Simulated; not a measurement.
These are results of DFT PBE, scalar-relativistic, plane waves, PAW, and for the lanthanide a 4f-in-core norm-conserving potential, not measurements. Settings: cutoff 690 eV, Γ-centred meshes spaced at most about 0.3 Å⁻¹, and about 0.25 Å⁻¹ or finer for metals (2π included), Gaussian smearing. No spin polarisation.

Each guess is relaxed in cell and atoms at zero pressure, on a coarse mesh first where it starts far from rest and then on a converged one. The steps can't lower the symmetry of the start, but it can rise. Energies are static (0 K, no zero-point motion).

Two unrelaxed guesses for SmBeB₄:

Guess 1.

```
CELL_PARAMETERS angstrom
3.35231 0.00000 0.00000
0.00000 3.35231 0.00000
0.00000 0.00000 5.57602
ATOMIC_POSITIONS crystal
Sm 0.00000 0.00000 0.00000
Be 0.50000 0.50000 0.50000
B 0.50000 0.00000 0.69755
B 0.00000 0.50000 0.30245
B 0.50000 0.00000 0.30245
B 0.00000 0.50000 0.69755
```

Guess 2.

```
CELL_PARAMETERS angstrom
0.00000 3.11455 3.11455
3.11455 0.00000 3.11455
3.11455 3.11455 0.00000
ATOMIC_POSITIONS crystal
Sm 0.25000 0.25000 0.25000
Be 0.00000 0.00000 0.00000
B 0.62587 0.62587 0.12239
B 0.62587 0.12239 0.62587
B 0.12239 0.62587 0.62587
B 0.62587 0.62587 0.62587
```

**Question.** Where do they end, and which end is lower?

**Answer.** Guess 1 ends lower, by 152 meV/atom. Guess 1: P4/mmm at 10.4 Å³/atom → P4/mmm at 11.9 Å³/atom; Guess 2: F-43m at 10.1 Å³/atom → F-43m at 11.1 Å³/atom. Counting B atoms around Be and Sm (those within 1.25 times the shortest such distance or 1.15 times the sum of covalent radii, 1.27 where that leaves under three; the shortest distance is added where it exceeds 1.18 times the sum of covalent radii), the end of guess 1 has Sm 8, Be 8 and the end of guess 2 has Sm 12, Be 12 from 2.6 Å. The end of guess 1 holds B–B pairs (shortest 1.72 Å); the end of guess 2 holds B–B units of three or more atoms (shortest 1.77 Å). End of guess 1. Conventional cell: a = 3.447 Å, c = 5.989 Å. Sm has 8 B at 2.75 Å; around Be lie 8 B at 1.93 Å; B has 1 B at 1.72 Å, 2 Be at 1.93 Å, 4 B at 2.44 Å and 2 Sm at 2.75 Å. End of guess 2. Conventional cell: a = 6.425 Å. Sm has 12 B at 2.73 Å and 4 Be at 2.78 Å; Be has 12 B at 2.63 Å and 4 Sm at 2.78 Å; around B lie 3 B at 1.77 Å, 3 Be at 2.63 Å and 3 Sm at 2.73 Å.

Ends held by symmetry can be saddle points. Neither end is the lowest form computed: that has space group P6/mmm (No. 191) and lies 0.77 eV/atom below the better end. Even the lowest of the cells shown lies +0.71 eV/atom against the elements. Some types were kept out of the candidates beforehand, so the set may lack a known form.

The lanthanide is trivalent by construction, without f bands, f moments or other valences. The reference runs of the other elements, and any phases without the lanthanide, used 420 eV, which shifts energies against them by under 10 meV/atom. The lanthanide's reference is the lowest of its hcp, dhcp and fcc cells.
